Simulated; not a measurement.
# Structure relaxation of LiPb2O3

Computed with an electronic-structure code, DFT PBE, scalar-relativistic, plane waves, PAW. Cutoff 420 eV, Γ-centred k mesh, Gaussian smearing, no spin polarisation in the final step.

LiPb2O3 was placed on the sites of a reported CsAu3S2 cell (P-3m1, No. 164), with Li in place of Cs, Pb in place of S, O in place of Au, at a guessed volume.

```xyz
6
Lattice="5.4186 0.0000 0.0000 -2.7093 4.6927 0.0000 0.0000 0.0000 4.4455" Properties=species:S:1:pos:R:3 pbc="T T T"
Li    0.0000    0.0000    2.2228
Pb    2.7093    1.5642    1.3025
Pb    0.0000    3.1285    3.1430
O     2.7093    0.0000    0.0000
O    -1.3547    2.3463    0.0000
O     1.3547    2.3463    0.0000
```

Cell and atoms relax at zero pressure; the relaxation can't lower the symmetry of the start. After a coarse first stage the cell is made exact in the group found at 0.06 Å.

Formation energies are uncorrected and refer to the elements' standard structures at the same level (O₂ as a molecule).

Problem. What does it relax into?

Solution. It ends in P6/mmm (No. 191). Conventional cell: a = 6.292 Å, c = 3.295 Å. Li is coordinated by 2 Li at 3.30 Å, 12 O at 3.55 Å and 6 Pb at 3.63 Å; around Pb lie 6 O at 2.45 Å; O is coordinated by 4 Pb at 2.45 Å.

```xyz
6
Lattice="6.2916 0.0000 0.0000 -3.1458 5.4487 0.0000 0.0000 0.0000 3.2954" Properties=species:S:1:pos:R:3 pbc="T T T"
Li    0.0000    0.0000    1.6477
Pb    3.1458    1.8162    1.6477
Pb    0.0000    3.6325    1.6477
O     3.1458    0.0000    0.0000
O    -1.5729    2.7243    0.0000
O     1.5729    2.7243    0.0000
```

Problem. What are its volume, energy, density and gap?

Solution. The volume per atom is 18.83 Å³, the density is 6.90 g/cm³ and the energy over the elements is -0.65 eV/atom. The gap on the 6×6×12 mesh is 0 eV (a metal).

The final run used a 6×6×12 mesh on its 6-atom cell and 0.10 eV smearing. The k mesh leaves about 4 meV/atom of noise in metals. Spin–orbit coupling is left out. Symmetry constrained the relaxation, so the result can be a saddle point. The steps took of the order of 2.3 core-minutes in all.